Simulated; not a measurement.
**H started in the widest void in rocksalt MgO, 65 atoms, charge +1**

All numbers come from an electronic-structure code (PAW, plane waves, no spin–orbit coupling) at the single k point (¼, ¼, ¼) without its symmetry partners. The atoms were relaxed with PBEsol in a fixed cell; other functionals are single points on those atoms unless said otherwise. The valence top and gap of the host come from its small cell on a dense mesh, with the band extrema sought between the mesh points, lined up by the mean potential, PBEsol gap 4.62 eV, HSE06 gap 6.46 eV, r²SCAN gap 5.61 eV. The charge correction uses an assumed dielectric constant of 9.8.

Cell: a = 8.429 Å, b = 8.429 Å, c = 8.429 Å, α = 90.00°, β = 90.00°, γ = 90.00°.

Nearest atoms after relaxation, from the placed atom (for vacancies from the middle of the vacant sites): O at 0.99 Å, Mg at 1.93 Å, Mg at 1.93 Å, Mg at 1.93 Å, O at 2.16 Å, O at 2.17 Å, O at 2.18 Å, Mg at 2.62 Å.

Chemical potentials μ are those of reference phases of the elements at zero temperature by the same functional (the usual solids, diamond for C, grey Sn, and the molecules H2, N2, O2, F2, Cl2, Br2 and S8).

```tsv
functional	E(defect) − E(host) − Σ nμ + q·E_VBM (eV)	monopole (eV)	alignment (eV)	formation energy at E_F = VBM (eV)	moment (μB)	wall time, shared host
PBEsol	-0.77	0.25	0.01	-0.51	0 (no spin)	65 s on 7 threads of Neoverse-V2 (relaxation)
HSE06	-1.69	0.25	0.01	-1.43	0 (no spin)	3.7 min on 7 threads of Neoverse-V2
r²SCAN	-0.81	0.25	0.01	-0.55	0 (no spin)	28 s on 7 threads of Neoverse-V2
```

**Question.** How does the monopole term follow by hand for this cubic cell?

**Answer.** q²·α·e²/(4πε₀)/(2εL) with the Madelung constant α = 2.837 and e²/4πε₀ = 14.40 eV·Å: 1 × 2.837 × 14.40 / (2 × 9.8 × 8.429) = 0.25 eV.

HSE06 one-electron levels near the gap (the ten most localised at most), from the host's valence top, not corrected for the charge's images:

| level (eV) | spin | filling | atoms sharing it | element of the atom with most weight |
| --- | --- | --- | --- | --- |
| -0.11 | both | 2.00 | 33.2 | spread |
| -0.09 | both | 2.00 | 33.8 | spread |

r²SCAN one-electron levels near the gap (the ten most localised at most), from the host's valence top, not corrected for the charge's images:

```tsv
level (eV)	spin	filling	atoms sharing it	element of the atom with most weight
-0.09	both	2.00	33.0	spread
-0.08	both	2.00	33.7	spread
```

All elements are taken at their own reference at once; growth conditions shift these energies, within the limits that competing phases set.

One k point and a cell of this size can leave errors of several tenths of an eV in such numbers.
